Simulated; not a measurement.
**Relaxing iodine (I2 molecule)**

Theory: DFT, RPBE, plane waves (420 eV) with PAW, scalar-relativistic. The PAW files were generated under PBE, with cores re-solved for the functional.

k-point mesh 1×1×1, Fermi-Dirac smearing 0.01 eV, no spin polarisation. The box is fixed.

Starting structure:

```
CELL_PARAMETERS angstrom
12.00000 0.00000 0.00000
0.00000 12.30000 0.00000
0.00000 0.00000 12.60000
ATOMIC_POSITIONS crystal
I 0.50000 0.50000 0.39365
I 0.50000 0.50000 0.60635
```

Question: What is the relaxed bond length?

Answer: 2.699 Å (start 2.680 Å).

The RPBE relaxation behind this (2 atoms in its input) took 13 s (wall time) on 2 threads (processor not recorded). The program was a development build.
